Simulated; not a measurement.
ScIn₃N₄ (ordering on wurtzite): the band gap by level of theory

All numbers come from an electronic-structure code. All values are calculated for a non-magnetic cell, which may be hypothetical.

The cell is ScIn₃N₄ as one 8-atom ordering (Pm) on the wurtzite lattice; cell and atoms were relaxed with r2SCAN. The symmetry is Pm (No. 6, monoclinic); conventional cell a = 5.639 Å, b = 3.543 Å, c = 6.119 Å, β = 90.0°, 15.28 Å³ an atom. Around In lie 4 N at 2.15–2.17 Å; around In lie 4 N at 2.15–2.18 Å; around In lie 4 N at 2.17 Å; around Sc lie 4 N at 2.10–2.11 Å; around N lie 1 Sc at 2.10 Å and 3 In at 2.17 Å; around N lie 2 Sc at 2.11 Å and 2 In at 2.17–2.18 Å; around N lie 4 In at 2.15–2.17 Å; around N lie 1 Sc at 2.10 Å and 3 In at 2.16 Å.

Band edges at fixed r2SCAN geometry:
```json
{"level": "PBE", "k mesh": "4×8×4", "gap (eV)": "0.75", "kind": "direct", "edges": "Γ", "least direct gap (eV)": "0.75", "rough cost": "50 core-seconds"}
{"level": "PBE+SOC", "k mesh": "4×8×4", "gap (eV)": "0.75", "kind": "direct", "edges": "Γ", "least direct gap (eV)": "0.75", "rough cost": "4 core-minutes"}
{"level": "r2SCAN", "k mesh": "4×8×4", "gap (eV)": "1.04", "kind": "direct", "edges": "Γ", "least direct gap (eV)": "1.04", "rough cost": "70 core-seconds"}
```
PBE, PBE+SOC: smearing of 0.02 eV; the others have fixed occupations.
Wave cutoffs: 420 eV, 500 eV (r2SCAN). Run but not listed, since they were read on a mesh alone, on too coarse a mesh, or into states of the vacuum: HSE06, PBE0.
Costs come from shared machines and give only the order; PBE's includes the band path. The runs had 4 threads of Arm Neoverse V2, with other jobs on the host.

With r2SCAN the gap is 1.04 eV and direct, at Γ. Spin-orbit coupling changes the PBE gap by 0.00 eV, to 0.75 eV.

For gaps to 0.1 eV, spin-orbit coupling (up to 0.01 eV here) can be left out. Among these functionals the gap stays direct.

Only the levels marked +SOC include spin-orbit coupling.
